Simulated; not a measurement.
Run on ZnPt: DFT, r2SCAN, all-electron PAW with datasets made for the crystal, scalar-relativistic. This run: the series' base cell.

The base volume is that of a database entry, with shape and atoms relaxed on PAW files at held volume, so it needn't be at zero pressure; the structure needn't be the stable phase, at rest or compressed.

Command: `dft run input.yaml --threads 1 --pin off --max-ram 2048MiB --backend cpu --events-out ev --progress --plain --runs-dir out` It took 37 s on 1 thread of Arm Neoverse V1 (shared host), peak memory 0.78 GiB.

```yaml
crystal:
  lattice:
    - [2.866860299, 0.0, 0.0]
    - [0.0, 2.866860299, 0.0]
    - [0.0, 0.0, 3.5029995604]
  atoms:
    - { symbol: Zn, position: [0.5, 0.5, 0.5] }
    - { symbol: Pt, position: [0.0, 0.0, 0.0] }
kpoints:
  mp_grid: { grid: [13, 13, 10] }
scf:
  occupations: { method: fermi_dirac, width: 0.05 }
hamiltonian:
  xc: r2scan
  pseudopotentials: { kind: all_electron, datasets: crystal }
output:
  forces: true
  stress: true
  eigenvalues: true
  efg: { contact_densities: true }
```

Output:

```
hamiltonian.pseudopotentials.datasets: crystal makes datasets for this crystal and solves the spheres of its atoms anew in each pass: cutoff 280.0 eV, the density's 1960.0 eV; for an error of 0.50 meV an atom under PBE, 1.0 meV for the cell; an energy difference from a run of another recipe may be off by several times the error for the cell, under r2SCAN by more, where some 0.1 meV an atom stays at smaller errors; Zn in spheres of 1.307 Å, 12 of its electrons in bands; Pt in spheres of 1.365 Å, 18 of its electrons in bands
Pt: output.efg is read without spin–orbit coupling, which moves field gradients at and beside such atoms by some per cent and up to a factor of two; PAW files take it under magnetization.noncollinear and magnetization.spin_orbit
Engine: dft
Pseudopotentials: kind: all_electron
Pseudopotential: Zn, paw, valence charge 12, recommended cutoff 280 eV (normal), crystal/all_electron/r2scan/scalar/gaussian/Zn, Koelling and Harmon's equation, gaussian nucleus
Pseudopotential: Pt, paw, valence charge 18, recommended cutoff 280 eV (normal), crystal/all_electron/r2scan/scalar/gaussian/Pt, Koelling and Harmon's equation, gaussian nucleus
Functional definition: r2SCAN
  parameter k0 = 0.174
  parameter k1 = 0.065
  parameter a1 = 4.9479
  exchange = r2scan_x(k0 = k0, k1 = k1, a1 = a1)
  correlation = r2scan_c
Crystal: 2 atoms, lattice volume = 28.791 Å³
Basis set: ecut = 280 eV, 293 PW (Γ), exchange–correlation on 72×72×81 points (27 copies of the dense FFT grid, shifted against one another)
Bands: 19, of which v1, the nominal top of the filled ones, is band 15 counted from 1 (14 counted from 0)
Symmetry: 16 space group operations
Space group: P4/mmm (ITA 123), of the structure as read, at distance tolerance 3.1e-5 Å
k-points: 168 of 1690
Non-local potential: Zn, projectors of the file, l = 0: 1, l = 1: 1, l = 2: 2
Non-local potential: Pt, projectors of the file, l = 0: 2, l = 1: 2, l = 2: 2
PAW form: soft (Blöchl's): semilocal exchange-correlation on the pseudo side does not see the compensation charge
PAW one-centre angular grid: Zn, 590 points (default); XC on its mesh's 1907 points in the sphere
PAW one-centre angular grid: Pt, 590 points (default); XC on its mesh's 1813 points in the sphere
Initial density: superposition of atomic densities (neutral atoms: chi_scale 0, normalization atom)
Initial wavefunctions: pseudopotential atomic-orbital guess
Functional: x = r2scan, c = r2scan; τ floored in thin density (d = 2e-4 eV/Å³)
iter 1 solved again at ethr=2.90e-3 eV; its pass at ethr=1.00e-1 eV (dr2=8.70e-1 eV) is discarded
SCF iter   1: F=—  HF=-549897.693263 eV  |F-HF|=—  |Δ(HF+E_count)|=         —  Δρ=5.74e-2  dr2=9.03e-1  dr2_τ=5.58e-3  ethr=2.90e-3  ⟨swp⟩=3.0  Hψ=16384  notcnv=0
preconditioner: auto → none  [metal: Δε(μ)=0.054 eV  Ē_g=11.765 eV  σ=0.050 eV  W_gap=0.26  n_scr=6 (ndim 8)  ℏωp=32.5 eV  f_vac=0.000  D(μ)=0.64/eV (n_scr^D=2)  sad-step TF]
SCF iter   2: F=—  HF=-549897.612228 eV  |F-HF|=—  |Δ(HF+E_count)|=   8.10e-2  Δρ=3.41e-2  dr2=3.18e-1  dr2_τ=3.53e-4  ethr=2.90e-3  ⟨swp⟩=2.0  Hψ=6388  notcnv=0  defer=2
iter 3 solved again at ethr=9.31e-5 eV; its pass at ethr=1.06e-3 eV (dr2=2.79e-2 eV) is discarded
SCF iter   3: F=—  HF=-549897.634860 eV  |F-HF|=—  |Δ(HF+E_count)|=   2.26e-2  Δρ=9.22e-3  dr2=2.86e-2  dr2_τ=1.91e-4  ethr=9.31e-5  ⟨swp⟩=2.1  Hψ=14901  notcnv=0  defer=3
SCF iter   4: F=—  HF=-549897.648448 eV  |F-HF|=—  |Δ(HF+E_count)|=   1.36e-2  Δρ=5.87e-3  dr2=1.31e-2  dr2_τ=2.21e-4  ethr=9.31e-5  ⟨swp⟩=3.0  Hψ=8160  notcnv=0
SCF iter   5: F=—  HF=-549897.662064 eV  |F-HF|=—  |Δ(HF+E_count)|=   1.36e-2  Δρ=1.26e-2  dr2=6.58e-2  dr2_τ=6.31e-4  ethr=4.38e-5  ⟨swp⟩=3.0  Hψ=8907  notcnv=0
SCF iter   6: F=—  HF=-549897.651557 eV  |F-HF|=—  |Δ(HF+E_count)|=   1.05e-2  Δρ=4.33e-4  dr2=6.19e-5  dr2_τ=2.74e-7  ethr=4.38e-5  ⟨swp⟩=3.0  Hψ=8207  notcnv=0
SCF iter   7: F=—  HF=-549897.656302 eV  |F-HF|=—  |Δ(HF+E_count)|=   4.74e-3  Δρ=5.40e-4  dr2=4.04e-5  dr2_τ=1.08e-5  ethr=2.06e-7  ⟨swp⟩=3.0  Hψ=8851  notcnv=0
SCF iter   8: F=—  HF=-549897.656271 eV  |F-HF|=—  |Δ(HF+E_count)|=   3.01e-5  Δρ=1.98e-4  dr2=7.35e-6  dr2_τ=9.51e-8  ethr=1.35e-7  ⟨swp⟩=3.0  Hψ=7152  notcnv=0
SCF iter   9: F=—  HF=-549897.656270 eV  |F-HF|=—  |Δ(HF+E_count)|=   1.90e-6  Δρ=1.22e-4  dr2=3.09e-6  dr2_τ=3.97e-8  ethr=2.45e-8  ⟨swp⟩=3.0  Hψ=7025  notcnv=0
SCF iter  10: F=—  HF=-549897.656271 eV  |F-HF|=—  |Δ(HF+E_count)|=   1.42e-6  Δρ=1.12e-5  dr2=1.70e-8  dr2_τ=2.72e-9  ethr=1.03e-8  ⟨swp⟩=3.0  Hψ=6542  notcnv=0
SCF iter  11: F=-549897.656271 eV  HF=-549897.656271 eV  |F-HF|=8.15e-10  |Δ(HF+E_count)|=   4.54e-8  Δρ=2.07e-6  dr2=9.30e-10  dr2_τ=2.82e-10  ethr=5.66e-11  ⟨swp⟩=3.1  Hψ=7534  notcnv=0
SCF 1 converged in 11 iterations: F = -549897.656272 eV  dr2 = 9.30e-10
  Residual-converged pass: ⟨swp⟩=3.0  Hψ=6132  notcnv=0  max |occ|·‖R‖ = 5.2e-6 eV (tolerance 5.3e-6 eV)  dr2=1.07e-9  dr2_τ=2.82e-10  dr2_onsite=6.41e-9  max |Δocc| = 6.7e-10
  greatest PAW one-centre occupation: 0.996 electrons in one spin orbital (limit 2), on the Pt atom at site 1 (counted from 0), in its partial waves of l = 1
SCF converged after 11 iterations
Free energy (F): -549897.656272 eV
Harris-Foulkes:  -549897.656272 eV  (|F-HF|=8.15e-10)
Internal energy: -549897.650796 eV  (E = F + TS)
E sigma→0 (E₀):  -549897.653534 eV
Entropy (-TS):   -0.005476 eV (-2.738 meV/atom)
Past the cutoff: the bands carry plane waves up to 2.50 times it, of which those up to 1.5 times it add -0.000850 eV an atom, each by itself; the spheres take 0.001055 eV an atom off the energy for waves past 2.50 times it
Past the cutoffs: a stress includes 0.0080 GPa for waves and charges beyond them, in addition to the slope of what the spheres take
In the spheres:  the bands' charges fall short by 1.4e-6 e at most (sound up to 1e-3)
Fermi energy:    22.141549 eV
--- Per-component energies (eV) ---
  E_band       = 21.189355
  E_kinetic    = 308.372080
  E_local      = -1751.354265  (includes V_loc(G=0)·N_el)
  E_nonlocal   = 2.736309
  E_hartree    = 962.691728
  E_xc         = -104.281584
  E_vxc        = -151.674330  (∫ρ·V_xc dr)
  E_paw        = -553894.276627  (= ΣΔE_a)
  E_vpaw       = -8831.655253  (= ΣTr[D̂ρ^β])
  E_vtau       = 11.758823  (kinetic-family band-sum trace: ∫τ·v_τ [+ j·A + Jᵃ·Aᵃ] dr)
  E_ewald      = -3929.159831
  E_smearing   = -0.005476  (= −TS)
  E_closure    = 8507.621395  (closes the sum)
  Σ components = -549897.656272   (vs F -549897.656272, Δ=0.00e0)
  The terms above E_closure are by the made datasets' own strengths, without shells solved beside the bands.
--- Forces (eV/Å), atoms counted from 1 ---
  atom   1  Zn     0.00000000    -0.00000000     0.00000000
  atom   2  Pt    -0.00000000    -0.00000000     0.00000000
  max |Σ_I F_I| component: 9.96e-30 eV/Å
--- Stress (GPa, compression-positive) ---
       -3.248428       0.000000       0.000000
        0.000000      -3.248428       0.000000
        0.000000       0.000000      -3.213192
  P = ⅓ Tr σ = -3.2367 GPa (-32.367 kbar)
--- PAW observables at the nuclei: V_zz in 10²¹ V/m², potentials from the cell's mean, atoms counted from 1 ---
  atom   1  Zn V_zz =    -2.252779   η = 0.0000   by run symmetry: allowed
            electrostatic potential = -3955.940318 V   contact ρ = 166422.416900 e/Å³
  atom   2  Pt V_zz =   +18.467615   η = 0.0000   by run symmetry: allowed
            electrostatic potential = -16122.950692 V   contact ρ = 12052422.947148 e/Å³
--- Band table (eV; the first three rows and the last of 168) ---
  k-point 0: bands = ["-78.1949", "-31.8234", "-31.7495", "-31.7495", "11.4109", "14.1155", "14.1536", "14.9209", "14.9209", "15.1441", "17.3588", "17.9429", "20.4828", "20.4828", "21.0330", "24.7798", "30.9561"]
  k-point 1: bands = ["-78.1949", "-31.8253", "-31.7494", "-31.7494", "11.5648", "14.1520", "14.1804", "14.9305", "14.9305", "15.1485", "17.3294", "17.8964", "20.3856", "20.3856", "21.0263", "24.0121", "31.2512"]
  k-point 2: bands = ["-78.1948", "-31.8300", "-31.7492", "-31.7492", "12.0161", "14.2485", "14.2530", "14.9567", "14.9567", "15.1602", "17.2496", "17.7220", "20.1425", "20.1425", "21.0085", "22.5140", "32.0858"]
  k-point 167: bands = ["-78.1790", "-31.9192", "-31.9191", "-31.8052", "14.4700", "14.6347", "14.6492", "15.2139", "15.3754", "16.2858", "16.7540", "16.8603", "20.7159", "22.1462", "25.3737", "26.5858", "27.3253"]
```

Next run (volume at 0.4 of the series' base cell), as changes to the input before:

```diff
   lattice:
-    - [2.866860299, 0.0, 0.0]
-    - [0.0, 2.866860299, 0.0]
-    - [0.0, 0.0, 3.5029995604]
+    - [2.232056351, 0.0, 0.0]
+    - [0.0, 2.232056351, 0.0]
+    - [0.0, 0.0, 2.3115475184]
   atoms:
```

Results part of the output:

```
SCF 1 converged in 10 iterations: F = -549862.264582 eV  dr2 = 1.37e-9
  Residual-converged pass: ⟨swp⟩=3.0  Hψ=7832  notcnv=0  max |occ|·‖R‖ = 5.3e-6 eV (tolerance 5.3e-6 eV)  dr2=1.39e-9  dr2_τ=1.64e-10  dr2_onsite=4.43e-8  max |Δocc| = 1.7e-11
  greatest PAW one-centre occupation: 1.001 electrons in one spin orbital (limit 2), on the Pt atom at site 1 (counted from 0), in its partial waves of l = 0
SCF converged after 10 iterations
Free energy (F): -549862.264582 eV
Harris-Foulkes:  -549862.264582 eV  (|F-HF|=1.98e-9)
Internal energy: -549862.262945 eV  (E = F + TS)
E sigma→0 (E₀):  -549862.263764 eV
Entropy (-TS):   -0.001637 eV (-0.819 meV/atom)
Past the cutoff: the bands carry plane waves up to 2.50 times it, of which those up to 1.5 times it add -0.000697 eV an atom, each by itself; the spheres take 0.000908 eV an atom off the energy for waves past 2.50 times it
Past the cutoffs: a stress includes 0.0360 GPa for waves and charges beyond them, in addition to the slope of what the spheres take
In the spheres:  the bands' charges fall short by 3.0e-7 e at most (sound up to 1e-3)
Fermi energy:    66.252261 eV
--- Per-component energies (eV) ---
  E_band       = 685.142731
  E_kinetic    = 1450.546334
  E_local      = -6444.206708  (includes V_loc(G=0)·N_el)
  E_nonlocal   = -3214.593420
  E_hartree    = 3688.993688
  E_xc         = -362.281277
  E_vxc        = -544.420173  (∫ρ·V_xc dr)
  E_paw        = -561570.167624  (= ΣΔE_a)
  E_vpaw       = -30726.979456  (= ΣTr[D̂ρ^β])
  E_vtau       = 44.041868  (kinetic-family band-sum trace: ∫τ·v_τ [+ j·A + Jᵃ·Aᵃ] dr)
  E_ewald      = -16153.318159
  E_smearing   = -0.001637  (= −TS)
  E_closure    = 32742.764221  (closes the sum)
  Σ components = -549862.264582   (vs F -549862.264582, Δ=0.00e0)
  The terms above E_closure are by the made datasets' own strengths, without shells solved beside the bands.
--- Forces (eV/Å), atoms counted from 1 ---
  atom   1  Zn     0.00000000     0.00000000     0.00000000
  atom   2  Pt    -0.00000000     0.00000000     0.00000000
  max |Σ_I F_I| component: 9.47e-30 eV/Å
--- Stress (GPa, compression-positive) ---
     1593.070457       0.000000       0.000000
        0.000000    1593.070457       0.000000
        0.000000       0.000000    1592.596181
  P = ⅓ Tr σ = 1592.9124 GPa (15929.124 kbar)
--- PAW observables at the nuclei: V_zz in 10²¹ V/m², potentials from the cell's mean, atoms counted from 1 ---
  atom   1  Zn V_zz =    -2.357321   η = 0.0000   by run symmetry: allowed
            electrostatic potential = -3994.248547 V   contact ρ = 166471.452671 e/Å³
  atom   2  Pt V_zz =   +14.377652   η = 0.0000   by run symmetry: allowed
            electrostatic potential = -16162.935645 V   contact ρ = 12052885.541483 e/Å³
--- Band table (eV; the first three rows and the last of 168) ---
  k-point 0: bands = ["-72.4675", "-41.5039", "-25.1321", "-25.0843", "-25.0843", "-6.8939", "-6.8808", "-6.8808", "-6.8739", "-6.8681", "-6.8664", "-6.8664", "4.9725", "5.2678", "5.2678", "41.3873", "42.1580", "42.2930", "48.8450", "48.8450", "49.2884", "53.5640", "54.2798", "61.2880", "61.2880", "61.4951", "72.1882", "73.8739", "73.8739"]
  k-point 1: bands = ["-72.4657", "-41.4932", "-25.1373", "-25.0817", "-25.0817", "-6.8945", "-6.8801", "-6.8801", "-6.8743", "-6.8708", "-6.8657", "-6.8657", "4.7484", "5.2747", "5.2747", "41.8661", "42.5069", "42.6187", "48.8759", "48.8759", "49.3800", "53.2051", "54.4025", "60.2715", "60.2715", "61.3338", "71.0512", "75.1863", "75.1863"]
  k-point 2: bands = ["-72.4609", "-41.4651", "-25.1506", "-25.0749", "-25.0749", "-6.8960", "-6.8789", "-6.8789", "-6.8781", "-6.8754", "-6.8635", "-6.8635", "4.1827", "5.2931", "5.2931", "42.8696", "43.1398", "44.1506", "48.9908", "48.9908", "49.6306", "52.1936", "54.7582", "58.1430", "58.1430", "60.9020", "68.6170", "78.0529", "78.0529"]
  k-point 167: bands = ["-72.4033", "-40.8700", "-25.2480", "-25.2469", "-25.2262", "-6.8964", "-6.8964", "-6.8873", "-6.8806", "-6.8669", "-6.8601", "-6.8600", "3.1119", "3.1169", "3.4850", "45.7979", "46.1384", "46.2966", "49.1061", "49.1314", "49.2245", "51.4927", "51.7677", "63.5454", "64.1227", "69.3046", "73.3814", "73.9038", "75.1013"]
```

Spin–orbit coupling is left out, which matters for the heavy atoms.
